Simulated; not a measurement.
Theory: DFT PBE, scalar-relativistic, plane waves, PAW. Settings: cutoff 420 eV, Γ-centred meshes spaced at most about 0.3 Å⁻¹, and about 0.25 Å⁻¹ or finer for metals (2π included), Gaussian smearing. No spin polarisation.

All energies are static (0 K, no zero-point motion).

Two relaxed structures of Be3Zn2Te5:

A.

```xyz
10
Lattice="-1.9611 1.9611 13.9021 1.9611 -1.9611 13.9021 1.9611 1.9611 -13.9021" Properties=species:S:1:pos:R:3 pbc="T T T"
Be    0.0000    0.0000   22.1958
Be    0.0000    0.0000    0.0000
Be    0.0000    0.0000    5.6084
Zn    0.0000    0.0000   11.1000
Zn    0.0000    0.0000   16.7043
Te    0.0000    0.0000   24.8637
Te    0.0000    0.0000   13.9021
Te    0.0000    0.0000    2.9405
Te    0.0000    0.0000   19.6393
Te    0.0000    0.0000    8.1649
```

B.

```xyz
10
Lattice="1.9428 1.1217 16.1753 -1.9428 1.1217 16.1753 0.0000 -2.2433 16.1753" Properties=species:S:1:pos:R:3 pbc="T T T"
Be    0.0000    0.0000    0.0000
Be    0.0000    0.0000    9.7030
Be    0.0000    0.0000   38.8228
Zn    0.0000    0.0000   19.4248
Zn    0.0000    0.0000   29.1010
Te    0.0000    0.0000   33.8305
Te    0.0000    0.0000   14.6954
Te    0.0000    0.0000   43.4382
Te    0.0000    0.0000   24.2629
Te    0.0000    0.0000    5.0877
```

Task: Which would you expect to be lower, and how large is the difference?

Result: B is lower, by 29 meV/atom. A has Be and Zn ordered on rock salt sites, space group I4/mmm (No. 139), 21.4 Å³/atom and no gap on its mesh; B has Be and Zn ordered on rock salt sites, space group R-3m (No. 166), 21.1 Å³/atom and no gap. Counting Te atoms around Be and Zn (those within 1.25 times the shortest such distance or 1.15 times the sum of covalent radii, 1.27 where that leaves under three; the shortest distance is added where it exceeds 1.18 times the sum of covalent radii; a slash parts the counts of unlike sites), A has Be 6/6 from 2.8 Å, Zn 6 and B has Be 6, Zn 6. In A, Be on a site of symmetry 4mm is surrounded by 6 Te at 2.56–2.78 Å; around Zn lie 6 Te at 2.78–2.94 Å; Te on a site of symmetry 4mm has 1 Be at 2.67 Å, 4 Zn at 2.78 Å and 1 Be at 2.94 Å; 3 more sites not described. In B, around Be on a site of symmetry -3m lie 6 Te at 2.69 Å; Zn has 6 Te at 2.86–2.90 Å; Te on a site of symmetry 3m is surrounded by 3 Be at 2.69 Å and 3 Zn at 2.86 Å; 3 more sites not described. Both come from invented guesses.

The k mesh leaves some 4 meV/atom of noise in the energy of each metallic cell. These runs have no spin–orbit coupling, which can matter for Te. Cells relaxed within their symmetry can be saddle points.
